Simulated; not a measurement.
**Relaxing Zr3Si2**

The calculation used DFT PBE, scalar-relativistic, plane waves, PAW. Cutoff 420 eV, Γ-centred k mesh, Gaussian smearing, no spin polarisation in the final step.

Zr3Si2 was placed on the tetradymite structure type (R-3m, No. 166), with Si in place of Bi, Zr in place of Te, at a guessed volume.

```
Zr Si
1.0
     1.80503    1.04214    8.36724
    -1.80503    1.04214    8.36724
     0.00000   -2.08427    8.36724
Zr Si
3 2
Direct
  0.00000 0.00000 0.00000
  0.20950 0.20950 0.20950
  0.79050 0.79050 0.79050
  0.40000 0.40000 0.40000
  0.60000 0.60000 0.60000
```

Cell and atoms relax at zero pressure; the relaxation can't lower the symmetry of the start. After a coarse first stage the cell is made exact in the group found at 0.06 Å.

The zero of energy is the elements' standard structures at the same level; no fitted shifts are applied.

Question: What does it relax into?

Answer: It keeps R-3m (No. 166). The result has the tetradymite structure. Conventional cell: a = 3.734 Å, c = 26.149 Å. Around Zr on Wyckoff site a (1 atom of the primitive cell) lie 6 Si at 2.69 Å; around Zr on Wyckoff site c (2 atoms of the primitive cell) lie 3 Si at 2.64 Å; around Si lie 6 Zr at 2.64–2.69 Å.

```
Zr Si
1.0
     1.86701    1.07792    8.71642
    -1.86701    1.07792    8.71642
     0.00000   -2.15584    8.71642
Zr Si
3 2
Direct
  0.00000 0.00000 0.00000
  0.21371 0.21371 0.21371
  0.78629 0.78629 0.78629
  0.39466 0.39466 0.39466
  0.60534 0.60534 0.60534
```

Question: What are its volume, energy, density and gap?

Answer: The volume per atom is 21.05 Å³ and the density is 5.20 g/cm³. The energy over the elements is -0.44 eV/atom and the gap on the 12×12×12 mesh is 0 eV (a metal).

The final run used a 12×12×12 mesh on its 5-atom cell and 0.10 eV smearing. The k mesh leaves about 4 meV/atom of noise in metals. Symmetry constrained the relaxation, so the result can be a saddle point.

Cost: 3 runs of about 2.1 core-minutes in all, on Intel Xeon 6975P-C (Granite Rapids) (shared hosts).